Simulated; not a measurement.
Here is an unrelaxed guess for ZrH₆.

```xyz
7
Lattice="3.9274 0.0000 0.0000 0.0000 3.9274 0.0000 0.0000 0.0000 3.9274" Properties=species:S:1:pos:R:3 pbc="T T T"
Zr    1.9637    1.9637    1.9637
H     0.0000    0.0000    1.1759
H     0.0000    0.0000    2.7516
H     1.1759    0.0000    0.0000
H     2.7516    0.0000    0.0000
H     0.0000    1.1759    0.0000
H     0.0000    2.7516    0.0000
```

These are results of DFT PBE, scalar-relativistic, plane waves, PAW, not measurements. Settings: cutoff 420 eV, Γ-centred mesh 4×4×4 on the computed 7-atom cell, Gaussian smearing of 0.10 eV; no spin polarisation.

Formation energies are uncorrected and refer to the elements' standard structures at the same level (H₂ as a molecule).

Problem. Estimate its pressure, forces and energy as it stands.

Solution. The pressure is -23.5 GPa (it wants to contract), the largest force is 0.22 eV/Å, and the energy is +0.98 eV/atom against the elements. The shortest distance is 1.58 Å.

Problem. How much does it gain on relaxing, and where does it end?

Solution. Relaxing gains about 0.45 eV/atom (the start's value is from the coarse mesh, so the gain is rough) in 15 ionic steps and ends at +0.53 eV/atom on the finer mesh. The symmetry stays Pm-3m (No. 221). The volume per atom shrinks by 36.9 %, from 8.7 to 5.5 Å³. The shortest distance goes from 1.58 Å (H–H) to 1.02 Å (H–H). Conventional cell: a = 3.369 Å. Around Zr lie 24 H at 2.44 Å; H is surrounded by 1 H at 1.02 Å, 4 H at 1.66 Å, 1 H at 2.35 Å, 4 Zr at 2.44 Å and 8 H at 2.49 Å.

The last run used a 12×12×12 mesh for its 7-atom cell and Gaussian smearing of 0.10 eV. With hydrogen, zero-point motion can shift formation energies by some tens of meV/atom. The relaxation can't lower the symmetry of the start. Symmetry constrained the relaxation, so the result can be a saddle point.

Wall-clock times with 7 atoms in the input, where recorded: PBE single point, 0.61 s; PBE cell relaxation (3 runs), 3.2 to 11 s each. They ran on one thread of Intel Xeon Platinum 8375C (Ice Lake). Launch command: `dft run input.yaml --threads 1 --pin off --max-ram 2048MiB --backend cpu --events-out ev --progress --plain --runs-dir out`. This isn't a like-for-like benchmark. The hosts were shared, and the program was a development build.
